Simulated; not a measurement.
Method: PBE, no spin polarisation; PAW, plane waves to 420 eV, 7×7×3 Γ-centred mesh, fermi-dirac occupations (width 0.0157 eV), atoms fixed.

Computed maps in the lattice plane spanned by a (left to right, 3.92 Å, 12 points from zero) and b (bottom to top, 3.92 Å, 12 points from zero), 90° apart, at height 0.846 along c. The fields are smooth PAW ones with compensation charges, not the true ones near nuclei.

Valence density. Digits on a logarithmic scale: 0 up to 0.03 e/Å³, each further digit a factor of 1.6, 9 from 1.3 e/Å³ up:
```
334589998543
443468986434
654456665445
986545554568
998655655689
999656665699
998655655689
986545554568
654456665445
443468986434
334589998543
334699999643
```

ELF. Ten even steps from '0' (0.05) to '9' (0.85):
```
000499799400
000168986100
641014441014
996101110169
798411211489
279412321497
798411211489
996101110169
641014441014
000168986100
000499799400
000697279600
```

Question: The cell is LaBi$_{2}$BrO$_{4}$. Which atoms lie within 0.2 Å of this plane, and where (fractions of a and b)?

Answer: O at (0.50, 0.00), O at (0.00, 0.50). The whole cell:
```
La O Br Bi
1.0
     3.92000    0.00000    0.00000
     0.00000    3.92000    0.00000
     0.00000    0.00000    9.25125
La O Br Bi
1 4 1 2
Direct
  0.00000 0.00000 0.00000
  0.50000 0.00000 0.84600
  0.00000 0.50000 0.84600
  0.50000 0.00000 0.15400
  0.00000 0.50000 0.15400
  0.00000 0.00000 0.50000
  0.50000 0.50000 0.72710
  0.50000 0.50000 0.27290
```

Origin: a known structure type with other elements, at an estimated volume, so it need not be a known compound. Caveats: f levels without a U or exact exchange are poorly placed.

Cost: the run behind this (8 atoms in its input) took 53 s of wall time on one thread (processor not recorded). The program was a development build.
